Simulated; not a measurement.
**What a trial cell of PPt relaxes into**

All numbers below come from an electronic-structure code, DFT PBE, scalar-relativistic, plane waves, PAW. Cutoff 420 eV, Γ-centred k mesh, Gaussian smearing, no spin polarisation in the final step.

PPt was placed on the sites of a reported LiPd cell (P-6m2, No. 187), with P in place of Li, Pt in place of Pd, at a guessed volume.

```yaml
crystal:
  lattice:
    - [3.11930, 0.00000, 0.00000]
    - [-1.55965, 2.70139, 0.00000]
    - [0.00000, 0.00000, 4.67725]
  atoms:
    - { symbol: P, position: [0.66667, 0.33333, 0.00000] }
    - { symbol: Pt, position: [0.00000, 0.00000, 0.50000] }
```

Cell and atoms relax at zero pressure; the relaxation can't lower the symmetry of the start. After a coarse first stage the cell is made exact in the group found at 0.06 Å.

Formation energies are uncorrected and refer to the elements' standard structures at the same level.

(1) What does it relax into?

(2) What are its volume, energy, density and gap?

Results:

(1) It keeps P-6m2 (No. 187), but not the shape of the type it started on. The result has the tungsten carbide structure. Conventional cell: a = 3.634 Å, c = 2.896 Å. Around P lie 6 Pt at 2.55 Å and 2 P at 2.90 Å; Pt has 6 P at 2.55 Å and 2 Pt at 2.90 Å.

```
P Pt
1.0
     3.63423    0.00000    0.00000
    -1.81711    3.14733    0.00000
     0.00000    0.00000    2.89615
P Pt
1 1
Direct
  0.66667 0.33333 0.00000
  0.00000 0.00000 0.50000
```

(2) The volume per atom is 16.56 Å³, the density is 11.33 g/cm³ and the energy over the elements is -0.02 eV/atom. The gap on the 18×18×18 mesh is 0 eV (a metal).

The final run used a 18×18×18 mesh on its 2-atom cell and 0.10 eV smearing. The k mesh leaves about 4 meV/atom of noise in metals. Spin–orbit coupling is left out. A structure relaxed within its symmetry needn't be a true minimum. The steps took about 80 core-seconds in all.